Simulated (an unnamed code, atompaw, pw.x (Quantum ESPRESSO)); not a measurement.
## N (Z = 7): does the PAW (atompaw) potential hold in the solid?

* Element: N (Z = 7)
* Generator: atompaw 4.2.0.5
* Type: PAW
* Functional: PBE
* Relativity: scalar-relativistic
* Frozen core: [He]
* Valence charge: 5
* Reference configuration: 2s1 2p4
* Partial waves: 2s (bound): rc 1.15 bohr; 2s channel at -0.65 Ry: rc 2.40 bohr; 2p (bound): rc 2.40 bohr; 2p channel at 0.15 Ry: rc 2.40 bohr
* Local potential: bessel scheme, radius 2.35 bohr
* Core correction: smooth core density matched at 1.12 bohr
* Augmentation charge: besselshape compensation charge, radius 2.20 bohr; PAW radius 2.40 bohr; waves and projectors: custom rrkj gramschmidtortho

Crystal test: fcc N in pw.x 7.5, no spin, 18³ k-points, Fermi–Dirac smearing 0.01 Ry, cutoffs 40/400 Ry. The reference is all-electron LAPW (unnamed code) with the same functional, mesh and smearing; V0 and B0 come from Birch–Murnaghan fits to the pressures at five volumes. Errors are pseudo minus all-electron; Δ is the rms difference of the E(V) curves that follow from these fits, minima aligned, over ±6 % about the mean V0. Mesh and smearing are coarse, so the numbers serve the comparison and aren't converged zero-temperature values; the lattice is a test structure that the element need not adopt. Spin polarisation is left out.

All-electron: a0 = 3.123 Å (V0 = 7.61 Å³/atom), B0 = 177.0 GPa.

**Question.** How far does the potential miss the all-electron equation of state?

**Answer.** mean pressure error (GPa): +35.14. The pressure does not cross zero within the volumes sampled, so no fit is given. The largest radius (2.40 bohr) exceeds half the bond length (2.09 bohr), so the spheres overlap, which is one possible source of error among others. This is a poor potential for the solid.

| V (Å³/atom) | P all-electron (GPa) | P pseudo (GPa) |
| --- | --- | --- |
| 7.222 | 10.44 | 54.05 |
| 7.412 | 5.03 | 43.75 |
| 7.602 | 0.28 | 34.82 |
| 7.792 | -3.90 | 27.08 |
| 7.982 | -7.58 | 20.29 |

**Question.** At the middle volume, how do free energy and pressure move when the wave cutoff is lowered (ecutrho held at 400 Ry)?

**Answer.**

| cutoff (Ry) | shift of F (meV/atom) | shift of P (GPa) |
| --- | --- | --- |
| 18 | +122.2 | -6.41 |
| 24 | +15.5 | +0.21 |
| 32 | +5.3 | -0.17 |

The run at the middle volume (195 k-points, 7 iterations) took about 4.5 s on one core of a shared host (Intel(R) Xeon(R) Platinum 8488C, 96 threads, 744 GiB, load 27).
